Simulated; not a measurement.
These are results of DFT PBE, scalar-relativistic, plane waves, PAW, and for the lanthanide a 4f-in-core norm-conserving potential, not measurements. Settings: cutoff 660 eV, Γ-centred meshes spaced at most about 0.3 Å⁻¹, and about 0.25 Å⁻¹ or finer for metals (2π included), Gaussian smearing. No spin polarisation in the final relaxations.

All energies are static (0 K, no zero-point motion). All come from trial cells, and lower structures may exist.

Question: These unrelaxed guesses for BaNd are each relaxed within their symmetry. Order them by the energy at which they end, lowest first.
A.

Space group Pm-3m (No. 221). a = 4.088 Å, b = 4.088 Å, c = 4.088 Å, α = 90.00°, β = 90.00°, γ = 90.00°
```tsv
atom	site	symmetry	x	y	z
Ba	1a	m-3m	0.0000	0.0000	0.0000
Nd	1b	m-3m	0.5000	0.5000	0.5000
```

B.

Space group Fm-3m (No. 225). a = 6.564 Å, b = 6.564 Å, c = 6.564 Å, α = 90.00°, β = 90.00°, γ = 90.00°
| atom | site | symmetry | x | y | z |
| --- | --- | --- | --- | --- | --- |
| Ba | 4b | m-3m | 0.5000 | 0.0000 | 0.0000 |
| Nd | 4a | m-3m | 0.0000 | 0.0000 | 0.0000 |

C.

Space group Fd-3m:1 (No. 227). a = 8.037 Å, b = 8.037 Å, c = 8.037 Å, α = 90.00°, β = 90.00°, γ = 90.00°
```json
{"atom": "Ba", "site": "8a", "symmetry": "-43m", "x": "0.5000", "y": "0.0000", "z": "0.5000"}
{"atom": "Nd", "site": "8b", "symmetry": "-43m", "x": "0.0000", "y": "0.0000", "z": "0.5000"}
```

Answer: C (ends in Fd-3m, NaTl (B32) type, 0 meV/atom), A (ends in Pm-3m, caesium chloride type, 32 meV/atom), B (ends in Fm-3m, rock salt type, 0.49 eV/atom). Even the lowest end lies +0.26 eV/atom against the elements.

Cells relaxed within their symmetry can be saddle points. Some structure types and database cells were kept out of the candidates from the start, so a known form may be missing.

The lanthanide is trivalent by construction, without f bands, f moments or other valences. The reference runs of the other elements, and any phases without the lanthanide, used 420 eV, which shifts energies against them by under 10 meV/atom. The lanthanide's reference is the lowest of its hcp, dhcp and fcc cells.

Time and hardware: 3 of the runs behind this (PBE cell relaxation; inputs of 2 to 4 atoms) needed 31 s to 1.8 min of wall time each, on one thread of Arm Neoverse V1. Launch command: `dft run input.yaml --threads 1 --pin off --max-ram 2560MiB --backend cpu --events-out ev --progress --plain --runs-dir out`. The hosts were shared with other jobs. The program was a development build.
